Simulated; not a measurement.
Energy ranking of CrB₃P₄ structures

All numbers below come from DFT PBE, scalar-relativistic, plane waves, PAW. Settings: cutoff 420 eV, Γ-centred meshes spaced at most about 0.3 Å⁻¹, and about 0.25 Å⁻¹ or finer for metals (2π included), Gaussian smearing. Spin is collinear in cells that carry moments; the others ran without spin or lost their moments.

Energies over the elements count from the elements' standard structures at the same level, with no fitted energy shifts. The references include black phosphorus.

These are static total energies at zero pressure. Only the structures computed here compete, so a lower one can exist. The reference form of P is held partly by dispersion forces, which this level lacks. The magnetic state reached may not be the lowest.

Invented guesses were relaxed alike, and ends that match in structure, energy and magnetic state were merged. ΔE counts from the first row. Coordination counts P atoms around B and Cr (those within 1.25 times the shortest such distance or 1.15 times the sum of covalent radii; a plus sign parts nearer from farther groups; a slash parts the counts of unlike sites).

```json
{"#": "1", "reached from": "Cu3AsS4 type (P-43m)", "type and space group": "P-43m (No. 215)", "atoms": "8", "Å³/atom": "13.6", "coordination": "Cr 4, B 4", "ΔE (meV/atom)": "0", "gap on mesh (eV)": "0.00", "moments": "parallel, 2.1 μB"}
{"#": "2", "reached from": "Cu3AsS4 type (P-43m)", "type and space group": "P-43m (No. 215)", "atoms": "8", "Å³/atom": "13.4", "coordination": "Cr 4, B 4", "ΔE (meV/atom)": "39", "gap on mesh (eV)": "0.00", "moments": "none"}
{"#": "3", "reached from": "TaCu3Se4 type (P-43m)", "type and space group": "P-43m (No. 215)", "atoms": "8", "Å³/atom": "11.9", "coordination": "Cr 4, B 4", "ΔE (meV/atom)": "144", "gap on mesh (eV)": "0.00", "moments": "none"}
{"#": "4", "reached from": "Li3FeO4 type (I4/mmm)", "type and space group": "I4/mmm (No. 139)", "atoms": "8", "Å³/atom": "11.6", "coordination": "Cr 6, B 2+4/6", "ΔE (meV/atom)": "631", "gap on mesh (eV)": "0.00", "moments": "parallel, 2.2 μB"}
```

The lowest: Space group P-43m (No. 215), cubic, a = 4.771 Å. Around Cr lie 4 P at 2.21 Å; around B lie 4 P at 2.02 Å; around P lie 3 B at 2.02 Å and 1 Cr at 2.21 Å. Its energy over the elements is −0.03 eV/atom. The formation energy is too near zero to say whether this cell lies below the elements. An observed structure of this formula, if there is one, may be missing.

```cif
data_structure
_symmetry_space_group_name_H-M 'P-43m'
_symmetry_Int_Tables_number 215
_cell_length_a 4.7709
_cell_length_b 4.7709
_cell_length_c 4.7709
_cell_angle_alpha 90.000
_cell_angle_beta 90.000
_cell_angle_gamma 90.000
_cell_volume 108.59
loop_
_atom_site_label
_atom_site_type_symbol
_atom_site_symmetry_multiplicity
_atom_site_Wyckoff_symbol
_atom_site_fract_x
_atom_site_fract_y
_atom_site_fract_z
_atom_site_occupancy
Cr1 Cr 1 a 0.00000 0.00000 0.00000 1
B1 B 3 c 0.00000 0.50000 0.50000 1
P1 P 4 e 0.26752 0.73248 0.73248 1
```

The second: Space group P-43m (No. 215), cubic, a = 4.747 Å. Around Cr lie 4 P at 2.17 Å; around B lie 4 P at 2.02 Å; around P lie 3 B at 2.02 Å and 1 Cr at 2.17 Å. Counting P atoms around B and Cr, the first and the second both have Cr 4, B 4. The first is the arrangement of the second with parallel moments up to 2.1 μB. Cells relaxed within their symmetry can be saddle points. Some candidate types were left out of the draw beforehand, so a known form may be missing.
